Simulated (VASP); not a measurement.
# Mg: equation of state

Mg, P6/mmm (no. 191), 1 atom in the cell. LAK; PAW potentials Mg (PBE set).

What the run is for: equation of state; Volumes (times the given one): 0.91, 0.94, 0.97, 1, 1.03, 1.06, 1.09.

## Input

INCAR:
```
SYSTEM = Mg
METAGGA = LAK ; ISMEAR = 1
SIGMA = 0.05 ; LWAVE = .FALSE.
LCHARG = .FALSE. ; ISIF = 2
NSW = 0 ; PREC = Accurate
LASPH = .TRUE. ; LREAL = .FALSE.
ALGO = Normal ; EDIFF = 1E-7
NELM = 120 ; GGA_COMPAT = .FALSE.
ENCUT = 600 ; LMIXTAU = .TRUE.
```

KPOINTS:
```
Automatic mesh
0
Gamma
  20 20 17
  0 0 0
```

POSCAR.step1:
```
Mg
1.0
    2.9558994528      0.0000000000      0.0000000000
   -1.4779497264      2.5598840171      0.0000000000
    0.0000000000      0.0000000000      2.9506062668
Mg
1
Direct
    0.0000000000      0.0000000000      0.0000000000
```

POSCAR.step2:
```
Mg
1.0
    2.9880313120      0.0000000000      0.0000000000
   -1.4940156560      2.5877110235      0.0000000000
    0.0000000000      0.0000000000      2.9826805869
Mg
1
Direct
    0.0000000000      0.0000000000      0.0000000000
```

POSCAR.step3:
```
Mg
1.0
    3.0194865847      0.0000000000      0.0000000000
   -1.5097432924      2.6149520888      0.0000000000
    0.0000000000      0.0000000000      3.0140795320
Mg
1
Direct
    0.0000000000      0.0000000000      0.0000000000
```

POSCAR.step4:
```
Mg
1.0
    3.0502998005      0.0000000000      0.0000000000
   -1.5251499003      2.6416371164      0.0000000000
    0.0000000000      0.0000000000      3.0448375700
Mg
1
Direct
    0.0000000000      0.0000000000      0.0000000000
```

POSCAR.step5:
```
Mg
1.0
    3.0805027529      0.0000000000      0.0000000000
   -1.5402513765      2.6677936404      0.0000000000
    0.0000000000      0.0000000000      3.0749864374
Mg
1
Direct
    0.0000000000      0.0000000000      0.0000000000
```

POSCAR.step6:
```
Mg
1.0
    3.1101247888      0.0000000000      0.0000000000
   -1.5550623945      2.6934470761      0.0000000000
    0.0000000000      0.0000000000      3.1045554286
Mg
1
Direct
    0.0000000000      0.0000000000      0.0000000000
```

POSCAR.step7:
```
Mg
1.0
    3.1391930605      0.0000000000      0.0000000000
   -1.5695965303      2.7186209378      0.0000000000
    0.0000000000      0.0000000000      3.1335716471
Mg
1
Direct
    0.0000000000      0.0000000000      0.0000000000
```

Commands (each step's output is kept before the next begins):
```
cat potpaw_PBE.64/Mg/POTCAR > POTCAR
cp POSCAR.step1 POSCAR
mpirun -np 1 vasp_std > vasp.out
cp POSCAR.step2 POSCAR
mpirun -np 1 vasp_std > vasp.out
cp POSCAR.step3 POSCAR
mpirun -np 1 vasp_std > vasp.out
cp POSCAR.step4 POSCAR
mpirun -np 1 vasp_std > vasp.out
cp POSCAR.step5 POSCAR
mpirun -np 1 vasp_std > vasp.out
cp POSCAR.step6 POSCAR
mpirun -np 1 vasp_std > vasp.out
cp POSCAR.step7 POSCAR
mpirun -np 1 vasp_std > vasp.out
```

## Result

- Equilibrium volume (A^3/atom): 24.625
- Bulk modulus (GPa): 32.7
- Pressure derivative of the modulus: 3.9
- Volume at zero printed pressure (A^3/atom): 24.623

Energy over volume:

| Volume (A^3/atom) | Energy (eV/atom) | Pressure (GPa) |
|---|---|---|
| 22.3265 | -0.53796 | 3.88 |
| 23.0626 | -0.55239 | 2.43 |
| 23.7986 | -0.56064 | 1.19 |
| 24.5346 | -0.56359 | 0.12 |
| 25.2707 | -0.56197 | -0.80 |
| 26.0067 | -0.55640 | -1.60 |
| 26.7428 | -0.54742 | -2.29 |

Limits: Every volume keeps the cell's shape and the atoms' fractional positions, so the modulus is that of a clamped cell, stiffer than the relaxed one, above all in layered crystals.

VASP 6.6.1 took 992 s on 1 core (Intel Xeon Platinum 8488C (Sapphire Rapids)), a shared host.
